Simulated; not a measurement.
# What a trial cell of Zn₂CdSeS₂ relaxes into

Level of theory: DFT PBE, scalar-relativistic, plane waves, PAW. Cutoff 420 eV, Gaussian smearing, Γ-centred meshes. Cell and atoms relax first on a coarse mesh, the cell is then made exact in the group found at 0.06 to 0.08 Å, and last on a converged mesh; the steps can't lower the symmetry of their start. No spin polarisation.

The guess for Zn₂CdSeS₂ was proposed by analogy with related compounds (Imm2, No. 44). Its size is a guess.

```
Zn Cd Se S
1.0
    -1.93200    5.79500    2.73250
     1.93200   -5.79500    2.73250
     1.93200    5.79500   -2.73250
Zn Cd Se S
2 1 1 2
Direct
  0.66670 0.00000 0.66670
  0.33330 0.00000 0.33330
  0.00000 0.00000 0.00000
  0.25000 0.75000 0.50000
  0.58330 0.75000 0.83330
  0.91670 0.75000 0.16670
```

The zero of energy is the elements' standard structures at the same level; no fitted shifts are applied.

Task: Describe the relaxed structure.

Result: The symmetry stays Imm2 (No. 44). The volume per atom grows by 12.8 %, from 20.4 to 23.0 Å³. The shortest distance goes from 2.37 Å (Cd–S, Cd–Se and Zn–S) to 2.36 Å (Zn–S). Conventional cell: a = 3.990 Å, b = 12.136 Å, c = 5.702 Å. Around Zn lie 3 S at 2.36–2.39 Å and 1 Se at 2.48 Å; around Cd lie 2 S at 2.57 Å and 2 Se at 2.64 Å; around Se lie 2 Zn at 2.48 Å and 2 Cd at 2.64 Å; around S lie 3 Zn at 2.36–2.39 Å and 1 Cd at 2.57 Å.

```cif
data_structure
_symmetry_space_group_name_H-M 'Imm2'
_symmetry_Int_Tables_number 44
_cell_length_a 3.9905
_cell_length_b 12.1365
_cell_length_c 5.7023
_cell_angle_alpha 90.000
_cell_angle_beta 90.000
_cell_angle_gamma 90.000
_cell_volume 276.16
loop_
_atom_site_label
_atom_site_type_symbol
_atom_site_symmetry_multiplicity
_atom_site_Wyckoff_symbol
_atom_site_fract_x
_atom_site_fract_y
_atom_site_fract_z
_atom_site_occupancy
Zn1 Zn 4 d 0.50000 0.17561 0.50675 1
Cd1 Cd 2 a 0.00000 0.00000 0.98049 1
Se1 Se 2 b 0.50000 0.00000 0.28412 1
S1 S 4 d 0.50000 0.32239 0.23595 1
```

Task: How does it come out in energy, and is it a metal?

Result:

| Item | Value |
| --- | --- |
| Energy over the elements | −0.723 eV/atom |
| Gap on the 8×8×8 mesh of the 6-atom cell | 1.11 eV |

A negative formation energy is needed for stability but isn't enough: competing phases decide.

The last run used Gaussian smearing of 0.02 eV. Kohn–Sham gaps at this level usually fall short of measured ones. The reference forms of S and Se are held partly by dispersion forces, which this level lacks. Symmetry constrained the relaxation, so the result can be a saddle point.

Cost: of two of the runs behind this (PBE cell relaxation; inputs of 6 atoms), the shorter took 79 s of wall time and the longer 6.5 min, on one thread of Intel Xeon at 2.5 GHz (Skylake/Cascade Lake). Launch command: `dft run input.yaml --threads 1 --pin off --max-ram 2560MiB --backend cpu --events-out ev --progress --plain --runs-dir out`. The hosts were shared, and the program was a development build.
